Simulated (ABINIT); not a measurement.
A run of ABINIT 10.8.3 (patched build) is set up as follows.

Contents of run.abi:

```
# Pseudopotentials
pp_dirpath "./"
pseudos "Ti.upf, S.upf"

# Structure
acell 3.00994922 3.00994922 3.00994922 Angstrom
rprim
     1.0000000000     0.0000000000     0.0000000000
     0.0000000000     1.0000000000     0.0000000000
     0.0000000000     0.0000000000     1.0000000000
ntypat 2
znucl 22 16
natom 2
typat 1 2
xred
     0.0000000000     0.0000000000     0.0000000000
     0.5000000000     0.5000000000     0.5000000000
chkprim 0
chksymtnons 0
tolsym 1.0e-6

# Plane-wave basis
ecut 42.0

# k points
kptopt 1
ngkpt 6 6 6
nshiftk 1
shiftk 0.0 0.0 0.0

# Exchange and correlation
ixc -116133

# Bands and occupations
nband 13
occopt 3
tsmear 0.00183747

# SCF cycle
nstep 100
tolvrs 1.0e-10

# Output
iomode 3
prtwf 0
prtden 0
prteig 0
prtebands 0
enunit 1
prtvol 2
```

Potentials or basis: PseudoDojo NC SR PBEsol v0.4.1 standard.

Run with:

```console
$ abinit run.abi > log 2>&1
```

(1) Estimate the band gap on the k mesh.

(2) Predict the pressure.

## Answers

(1) none (metal or under the smearing width).

(2) 0.0 GPa.

The PBEsol single point behind this (2 atoms in its input) took 15 s on one thread of Arm Neoverse V2. The host was shared, so the time is rough.
